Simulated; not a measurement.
Fluorite ZrO2, relaxed with r2SCAN in a PAW code. Space group Fm-3m (No. 225), cubic; a = 5.089 Å in the conventional setting, 10.99 Å³ an atom. Zr has 8 O at 2.20 Å; O has 4 Zr at 2.20 Å.

The axes x, y and z are those of this cell:
```
CELL_PARAMETERS angstrom
0.00000 2.54471 2.54471
2.54471 0.00000 2.54471
2.54471 2.54471 0.00000
ATOMIC_POSITIONS crystal
Zr 0.00000 0.00000 0.00000
O 0.25000 0.25000 0.25000
O 0.75000 0.75000 0.75000
```

Unstrained: The PBE gap is indirect, 3.361 eV (X to Γ), below the direct gap of 3.803 eV at X. The r2SCAN gap is indirect, 3.887 eV (X to Γ), below the direct gap of 4.289 eV at X. With HSE06 the valence top lies at X and the conduction bottom at Γ, 4.980 eV higher; the smallest vertical gap, at X, is 5.375 eV. Meshes: PBE 8×8×8, r2SCAN 8×8×8, HSE06 6×6×6. Strains are changes of length per length, and xy shears are angles. After each strain the atoms were relaxed again with r2SCAN within the symmetry that the strain leaves, so tilts or polar shifts that break it weren't tested; points keep the names that they have in the unstrained zone. Calculated for a static, non-magnetic cell.

(1) Estimate what uniaxial +2.5 % along [111], other directions held does to the gap.

(2) One strain changed the r2SCAN stress by xx +0.11, yy +0.11, zz +0.07, xy +1.76 GPa (compression positive) and the gap by -0.001 eV (PBE), -0.002 eV (r2SCAN), -0.002 eV (HSE06). Which kind of strain was it, and roughly how large?

(3) Estimate what uniaxial -1.0 % along z, other directions held does to the gap.

(4) Apply isotropic -5.0 % on every length. How far does the gap move, against the unstrained cell?

(5) One strain changed the r2SCAN stress by xx +11.79, yy +2.25, zz +2.25 GPa (compression positive) and the gap by -0.195 eV (PBE), -0.193 eV (r2SCAN), -0.194 eV (HSE06). Which kind of strain was it, and roughly how large?

## Answers

(1) PBE: the gap goes from 3.361 to 3.296 eV (-0.065 eV). r2SCAN: the gap goes from 3.887 to 3.812 eV (-0.075 eV). HSE06: the gap goes from 4.980 to 4.902 eV (-0.078 eV). The r2SCAN energy rises by 7.1 meV an atom.

(2) Xy shear, engineering strain (angle) -2.5 %. The pattern of the stress gives the kind; the size needs the stiffness, so it is an estimate.

(3) PBE: the gap goes from 3.361 to 3.268 eV (-0.093 eV); the X points, equivalent before, split by 109 meV, and the valence top lies at those like (1/2, 1/2, 0). r2SCAN: the gap goes from 3.887 to 3.794 eV (-0.093 eV); the X points, equivalent before, split by 113 meV, and the valence top lies at those like (1/2, 1/2, 0). HSE06: the gap goes from 4.980 to 4.888 eV (-0.092 eV); the X points, equivalent before, split by 109 meV, and the valence top lies at those like (1/2, 1/2, 0). The r2SCAN energy rises by 2.0 meV an atom.

(4) PBE: the gap goes from 3.361 to 3.762 eV (+0.401 eV). r2SCAN: the gap goes from 3.887 to 4.340 eV (+0.453 eV). HSE06: the gap goes from 4.980 to 5.450 eV (+0.470 eV). The r2SCAN energy rises by 232.8 meV an atom.

(5) Uniaxial -2.0 % along x, other directions held. The pattern of the stress gives the kind; the size needs the stiffness, so it is an estimate.

The meshes of the hybrids are coarse, so their gaps aren't converged to the digits shown.

Wall time of the runs with 3 atoms in the input: PBE single point (6 runs), 0.62 to 1.3 s each; r2SCAN single point (6 runs), 1.4 to 2.8 s each; HSE06 single point (6 runs), 30 to 45 s each. They ran on 2 threads of Intel Xeon 6975P-C (Granite Rapids). Launch command: `dft run input.yaml --threads 2 --pin off --max-ram 2211MiB --backend cpu --events-out ev --progress --plain --runs-dir out`. This isn't a like-for-like benchmark. The hosts were shared, and the program was a development build.
